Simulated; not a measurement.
All numbers below come from an electronic-structure code, DFT PBE, scalar-relativistic, plane waves, PAW. Settings: cutoff 420 eV, Γ-centred meshes spaced at most about 0.3 Å⁻¹, and about 0.25 Å⁻¹ or finer for metals (2π included), Gaussian smearing. No spin polarisation.

All energies are static (0 K, no zero-point motion).

Compare these two cells of Al3B2As, each relaxed at this level.

1.

```
CELL_PARAMETERS angstrom
1.68045 -6.80374 0.00000
1.68045 6.80374 0.00000
0.00000 0.00000 3.81912
ATOMIC_POSITIONS crystal
Al 0.16174 0.83826 0.00000
Al 0.83826 0.16174 0.00000
Al 0.00000 0.00000 0.50000
B 0.00000 0.50000 0.50000
B 0.50000 0.00000 0.50000
As 0.50000 0.50000 0.00000
```

2.

```
CELL_PARAMETERS angstrom
6.13688 0.00000 0.00000
-3.06844 5.31469 0.00000
0.00000 0.00000 2.64690
ATOMIC_POSITIONS crystal
Al 0.50000 0.00000 0.50000
Al 0.00000 0.50000 0.50000
Al 0.50000 0.50000 0.50000
B 0.33333 0.66667 0.00000
B 0.66667 0.33333 0.00000
As 0.00000 0.00000 0.00000
```

Question: Which would you expect to be lower, and how large is the difference?

Answer: Cell 1 is lower, by 89 meV/atom. Cell 1 has space group Cmmm (No. 65), 14.6 Å³/atom and no gap on its mesh; cell 2 has space group P6/mmm (No. 191), 14.4 Å³/atom and no gap. Counting Al or B atoms around As (for each partner element, those within 1.25 times its shortest distance or 1.15 times the sum of covalent radii, where it is the nearest in units of that sum or under 1.3; the shortest distance is added where it exceeds 1.18 times the sum of covalent radii), cell 1 has As 8 and cell 2 has As 12 from 3.3 Å. Cell 1 holds B–B chains (shortest 1.68 Å); in cell 2 the shortest B–B distance is 2.65 Å. Even the lower one lies +0.34 eV/atom against the reference forms of the elements (uncorrected), so neither is stable at this level. Both come from invented guesses. The lowest form computed isn't among them: it has space group C2 (No. 5), 13.7 Å³/atom and lies 251 meV/atom below the best shown.

Cells relaxed within their symmetry can be saddle points. Some candidate types were left out of the draw beforehand, so a known form may be missing.
